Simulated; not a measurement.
The calculation used DFT PBE, scalar-relativistic, plane waves, PAW. All cells share a 420 eV cutoff and Γ-centred k meshes spaced at most about 0.3 Å⁻¹ (about 0.25 or finer for metals, 2π included). No spin polarisation in the final relaxations.

These are static total energies at zero pressure.

Two forms of Hf₂PbO₃ were relaxed alike.

A.

```
CELL_PARAMETERS angstrom
5.58463 0.00000 0.00000
-2.79232 4.83643 0.00000
0.00000 0.00000 3.08141
ATOMIC_POSITIONS crystal
Hf 0.33333 0.66667 0.00000
Hf 0.66667 0.33333 0.00000
Pb 0.00000 0.00000 0.00000
O 0.50000 0.00000 0.50000
O 0.00000 0.50000 0.50000
O 0.50000 0.50000 0.50000
```

B.

```
CELL_PARAMETERS angstrom
2.74314 1.58375 5.12195
-2.74314 1.58375 5.12195
0.00000 -3.16751 5.12195
ATOMIC_POSITIONS crystal
Hf 0.76075 0.76075 0.76075
Hf 0.23925 0.23925 0.23925
Pb 0.00000 0.00000 0.00000
O 0.00000 0.50000 0.00000
O 0.50000 0.00000 0.00000
O 0.00000 0.00000 0.50000
```

**Question.** Which would you expect to be lower, and how large is the difference?

**Answer.** A is lower, by 177 meV/atom. A has space group P6/mmm (No. 191), 13.9 Å³/atom and no gap on its mesh; B has space group R-3m (No. 166), 22.3 Å³/atom and no gap. Counting O atoms around Hf and Pb (those within 1.25 times the shortest such distance or 1.15 times the sum of covalent radii; the shortest distance is added where it is long for a bond), A has Hf 6, Pb 12 from 3.2 Å and B has Hf 3, Pb 6 from 3.0 Å. The denser one is the lower, and pressure would at first widen the difference. Both come from invented guesses. A third cell relaxed alike, in P-3m1, lies 74 meV/atom below the lower of the two.

These runs have no spin–orbit coupling, which can matter for Hf and Pb. Cells relaxed within their symmetry can be saddle points.

Timing: 3 of the runs behind this (PBE cell relaxation; inputs of 6 atoms) took 2.6 to 6.3 min of wall time each, on one thread of Arm Neoverse V2. Launch command: `dft run input.yaml --threads 1 --pin off --max-ram 2560MiB --backend cpu --events-out ev --progress --plain --runs-dir out`. The hosts were shared, and the program was a development build.
